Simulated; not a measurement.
F started on an O site in cubic perovskite SrTiO3, 40 atoms, charge +1

All numbers come from an electronic-structure code (PAW, plane waves, no spin–orbit coupling) at the single k point (¼, ¼, ¼) without its symmetry partners. The atoms were relaxed with PBEsol in a fixed cell; other functionals are single points on those atoms unless said otherwise. The valence top and gap of the host come from its small cell on a dense mesh, with the band extrema sought between the mesh points, lined up by the mean potential, PBEsol gap 1.85 eV, HSE06 gap 3.37 eV. The charge correction uses an assumed dielectric constant of 300.

Cell: a = 7.783 Å, b = 7.783 Å, c = 7.783 Å, α = 90.00°, β = 90.00°, γ = 90.00°.

Nearest atoms after relaxation, from the placed atom (for vacancies from the middle of the vacant sites): Ti at 2.06 Å, Ti at 2.09 Å, Sr at 2.55 Å, O at 2.71 Å, O at 2.72 Å, O at 2.72 Å, Sr at 2.73 Å, O at 2.73 Å.

Chemical potentials μ are those of reference phases of the elements at zero temperature by the same functional (the usual solids, diamond for C, grey Sn, and the molecules H2, N2, O2, F2, Cl2, Br2 and S8).

| functional | E(defect) − E(host) − Σ nμ + q·E_VBM (eV) | monopole (eV) | alignment (eV) | formation energy at E_F = VBM (eV) | moment (μB) | wall time, shared host |
| --- | --- | --- | --- | --- | --- | --- |
| PBEsol | -2.54 | 0.01 | -0.20 | -2.73 | 0 (no spin) | 53 s on 8 threads of Neoverse-V1 (relaxation) |

Estimate the formation energy and moment that HSE06 gives on these atoms.

-3.78 eV at E_F = VBM (-3.60 eV before the monopole term 0.01 eV and the alignment -0.19 eV), moment 0 (no spin).

How does the monopole term follow by hand for this cubic cell?

q²·α·e²/(4πε₀)/(2εL) with the Madelung constant α = 2.837 and e²/4πε₀ = 14.40 eV·Å: 1 × 2.837 × 14.40 / (2 × 300 × 7.783) = 0.01 eV.

HSE06 one-electron levels near the gap (the ten most localised at most), from the host's valence top, not corrected for the charge's images:

```csv
level (eV),spin,filling,atoms sharing it,element of the atom with most weight
-0.27,both,2.00,22.3,spread
-0.26,both,2.00,14.7,spread
-0.17,both,2.00,17.7,spread
-0.17,both,2.00,21.9,spread
```

All elements are taken at their own reference at once; growth conditions shift these energies, within the limits that competing phases set.

The ideal cubic host may itself distort, and that gain is in these energies.

One k point and a cell of this size can leave errors of several tenths of an eV in such numbers.
